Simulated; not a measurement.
An input:

```yaml
crystal:
  lattice:
    - [4.9711815399, 0.0, 0.0]
    - [0.0, 4.9711815399, 0.0]
    - [0.0, 0.0, 4.9711815399]
  atoms:
    - { symbol: Pd, position: [0.0, 0.0, 1.0] }
    - { symbol: Pd, position: [0.5, 0.5, 0.5] }
    - { symbol: Pd, position: [0.25, 0.0, 0.5] }
    - { symbol: Pd, position: [0.75, 0.0, 0.5] }
    - { symbol: Pd, position: [0.5, 0.25, 1.0] }
    - { symbol: Pd, position: [0.5, 0.75, 1.0] }
    - { symbol: Pd, position: [1.0, 0.5, 0.25] }
    - { symbol: Pd, position: [1.0, 0.5, 0.75] }
hamiltonian:
  xc: r2scan
  pseudopotentials:
    kind: paw
    paw:
      Pd: "pseudopotentials/Pd.paw"
basis:
  ecutwfc: 500
  fft_grid_basis: typed
kpoints:
  mp_grid: { grid: [7, 7, 7], shift: [0, 0, 0] }
magnetization:
  spin_polarized: false
scf:
  occupations: { method: fermi_dirac, width: 0.1 }
```

Terminal output

```
Engine: dft, x86_64-unknown-linux-gnu
Pseudopotentials: kind: paw
Pseudopotential: Pd, paw, valence charge 18, recommended cutoff 500 eV (meta_gga) 
Functional definition: r2SCAN
  parameter k0 = 0.174
  parameter k1 = 0.065
  parameter a1 = 4.9479
  exchange = r2scan_x(k0 = k0, k1 = k1, a1 = a1)
  correlation = r2scan_c
Crystal: 8 atoms, lattice volume = 122.851 Å³
Basis set: ecut = 500 eV, 3119 PW (Γ), exchange–correlation on 160×160×160 points (64 copies of the dense FFT grid, shifted against one another)
Bands: 81, of which v1, the nominal top of the filled ones, is band 72 counted from 1 (71 counted from 0)
Symmetry: 48 space group operations
Space group: Pm-3n (ITA 223), of the structure as read, at distance tolerance 5.0e-5 Å
k-points: 20 of 343
Non-local potential: Pd, projectors of the file, l = 0: 2, l = 1: 2, l = 2: 2, l = 3: 1
PAW form: soft (Blöchl's): semilocal exchange-correlation on the pseudo side does not see the compensation charge
PAW frozen core: Pd, regenerated for the run's functional (the file was generated under x = pbe(κ = 0.804, μ = 0.2195149727645171), c = pbe(β = 0.06672455060314922))
PAW one-centre angular grid: Pd, 590 points (default); XC on 160 Gauss nodes
Initial density: superposition of atomic densities (neutral atoms: chi_scale 0, normalization atom), corrected by the library's trained network
Initial wavefunctions: pseudopotential atomic-orbital guess
Functional: x = r2scan, c = r2scan; τ floored in thin density (d = 2e-4 eV/Å³)
SCF iter   1: F=—  HF=-55885.089282 eV  |F-HF|=—  |Δ(HF+E_count)|=         —  Δρ=2.35e-2  dr2=4.56e-1  dr2_τ=7.17e-2  ethr=1.77e-3  ⟨swp⟩=5.2  Hψ=5707  notcnv=0  defer=15
SCF iter   2: F=—  HF=-55885.105756 eV  |F-HF|=—  |Δ(HF+E_count)|=   1.65e-2  Δρ=1.02e-2  dr2=4.82e-2  dr2_τ=1.10e-2  ethr=3.16e-4  ⟨swp⟩=2.0  Hψ=2657  notcnv=0  defer=21
SCF iter   3: F=—  HF=-55885.116205 eV  |F-HF|=—  |Δ(HF+E_count)|=   1.04e-2  Δρ=5.54e-3  dr2=3.14e-2  dr2_τ=2.54e-3  ethr=3.34e-5  ⟨swp⟩=2.5  Hψ=2809  notcnv=0  defer=21
SCF iter   4: F=—  HF=-55885.114456 eV  |F-HF|=—  |Δ(HF+E_count)|=   1.75e-3  Δρ=2.22e-3  dr2=6.50e-3  dr2_τ=5.90e-4  ethr=2.18e-5  ⟨swp⟩=1.9  Hψ=1833  notcnv=0  defer=21
SCF iter   5: F=—  HF=-55885.114197 eV  |F-HF|=—  |Δ(HF+E_count)|=   2.59e-4  Δρ=7.62e-4  dr2=5.12e-4  dr2_τ=3.44e-5  ethr=4.51e-6  ⟨swp⟩=2.2  Hψ=2412  notcnv=0  defer=21
SCF iter   6: F=—  HF=-55885.114651 eV  |F-HF|=—  |Δ(HF+E_count)|=   4.54e-4  Δρ=2.64e-4  dr2=5.58e-5  dr2_τ=3.94e-6  ethr=3.56e-7  ⟨swp⟩=2.0  Hψ=2696  notcnv=0  defer=21
SCF iter   7: F=—  HF=-55885.114673 eV  |F-HF|=—  |Δ(HF+E_count)|=   2.26e-5  Δρ=5.11e-5  dr2=2.47e-6  dr2_τ=1.55e-7  ethr=3.87e-8  ⟨swp⟩=2.0  Hψ=2349  notcnv=0  defer=21
SCF iter   8: F=—  HF=-55885.114676 eV  |F-HF|=—  |Δ(HF+E_count)|=   2.21e-6  Δρ=1.28e-5  dr2=2.03e-7  dr2_τ=1.18e-8  ethr=1.71e-9  ⟨swp⟩=2.1  Hψ=2673  notcnv=0  defer=21
SCF iter   9: F=-55885.114676 eV  HF=-55885.114676 eV  |F-HF|=3.33e-9  |Δ(HF+E_count)|=   1.46e-7  Δρ=2.61e-6  dr2=6.32e-9  dr2_τ=5.62e-10  ethr=6.94e-11  ⟨swp⟩=3.0  Hψ=3430  notcnv=0
SCF 1 converged in 9 iterations: F = -55885.114676 eV  dr2 = 6.32e-9
SCF converged after 9 iterations
Free energy (F): -55885.114676 eV
Harris-Foulkes:  -55885.114676 eV  (|F-HF|=3.33e-9)
Internal energy: -55884.735664 eV  (E = F + TS)
E sigma→0 (E₀):  -55884.925170 eV
Entropy (-TS):   -0.379012 eV (-47.376 meV/atom)
Fermi energy:    18.579124 eV
--- Per-component energies (eV) ---
  E_band       = -1361.470175
  E_kinetic    = 4123.087747
  E_local      = -14582.981482  (includes V_loc(G=0)·N_el)
  E_nonlocal   = 1744.699105
  E_hartree    = 5929.414279
  E_xc         = -1280.311560
  E_vxc        = -1856.436404  (∫ρ·V_xc dr)
  E_paw        = -30178.883427  (= ΣΔE_a)
  E_vpaw       = -2785.109468  (= ΣTr[D̂ρ^β])
  E_aug_tail   = 0.000873  (compensation charges beyond the density's cutoff)
  E_vtau       = 136.440926  (kinetic-family band-sum trace: ∫τ·v_τ [+ j·A + Jᵃ·Aᵃ] dr)
  E_ewald      = -21636.144506
  E_core_change = -3.616693  (= ΣΔE_core)
  E_smearing   = -0.379012  (= −TS)
  E_closure    = -0.000000  (closes the sum)
  Σ components = -55885.114676   (vs F -55885.114676, Δ=0.00e0)
```

The run behind this (8 atoms in its input) took 25 s of wall time on 2 threads (processor not recorded). The program was a development build.
